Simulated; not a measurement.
All numbers below come from DFT PBE, scalar-relativistic, plane waves, PAW. Settings: cutoff 420 eV, Γ-centred meshes spaced at most about 0.3 Å⁻¹, and about 0.25 Å⁻¹ or finer for metals (2π included), Gaussian smearing. No spin polarisation in the final relaxations.

Temperature and zero-point effects are left out. All come from trial cells, and lower structures may exist.

Question: Which of these relaxed structures of Ta2NbO3 is the lowest in energy?
A.

```xyz
6
Lattice="2.5542 1.4747 3.9614 -2.5542 1.4747 3.9614 0.0000 -2.9493 3.9614" Properties=species:S:1:pos:R:3 pbc="T T T"
Ta    0.0000    0.0000    8.5976
Ta    0.0000    0.0000    3.2866
Nb    0.0000    0.0000    0.0000
O    -1.2771    0.7373    1.9807
O     1.2771    0.7373    1.9807
O     0.0000   -1.4747    1.9807
```

B.

```xyz
6
Lattice="5.1422 0.0000 0.0000 -2.5711 4.4533 0.0000 0.0000 0.0000 3.2179" Properties=species:S:1:pos:R:3 pbc="T T T"
Ta    0.0000    2.9689    0.0000
Ta    2.5711    1.4844    0.0000
Nb    0.0000    0.0000    0.0000
O     2.5711    0.0000    1.6090
O     1.2856    2.2266    1.6090
O    -1.2856    2.2266    1.6090
```

C.

```xyz
6
Lattice="2.1537 -5.7911 0.0000 2.1537 5.7911 0.0000 0.0000 0.0000 2.8355" Properties=species:S:1:pos:R:3 pbc="T T T"
Ta    2.1537   -1.9335    1.4178
Ta    2.1537    1.9335    1.4178
Nb    0.0000    0.0000    0.0000
O     2.1537    0.0000    0.0000
O     2.1537   -4.0912    1.4178
O     2.1537    4.0912    1.4178
```

D.

```xyz
6
Lattice="2.8934 0.0000 0.0000 0.0137 4.1046 0.0000 0.5231 1.3109 6.1557" Properties=species:S:1:pos:R:3 pbc="T T T"
Ta    2.1021    3.6333    3.9989
Ta    1.2602    1.5391    2.3191
Nb    2.9066    0.2467    0.1877
O     0.5805    3.6140    5.6107
O     1.5034    3.5898    1.6915
O     1.9309    1.5712    4.6591
```

Answer: D. It has space group P1 (No. 1); the next, C, with space group Cmmm (No. 65), lies 204 meV/atom higher. Counting O atoms around Nb and Ta (those within 1.25 times the shortest such distance or 1.15 times the sum of covalent radii; a plus sign parts nearer from farther groups; a slash parts the counts of unlike sites), the lowest has Ta 2+1/5, Nb 6 and the next has Ta 3+2, Nb 6.

Spin–orbit coupling, which can matter for Ta, is left out. In P1, Cmmm, R-3m, P6/mmm an odd number of electrons in the primitive cell allows no gap without spin; a larger cell or a magnetic state could open one. Cells relaxed within their symmetry can be saddle points. The P1 cell of Ta2NbO3 came from shaking the Cmmm one. Some structure types and database cells were kept out of the candidates from the start, so a known form may be missing.

Timing: 4 of the runs behind this (PBE cell relaxation; inputs of 6 atoms) took 52 s to 9.1 min of wall time each, on one thread of Intel Xeon 6975P-C (Granite Rapids). Launch command: `dft run input.yaml --threads 1 --pin off --max-ram 2560MiB --backend cpu --events-out ev --progress --plain --runs-dir out`. The hosts were shared, and the program was a development build.
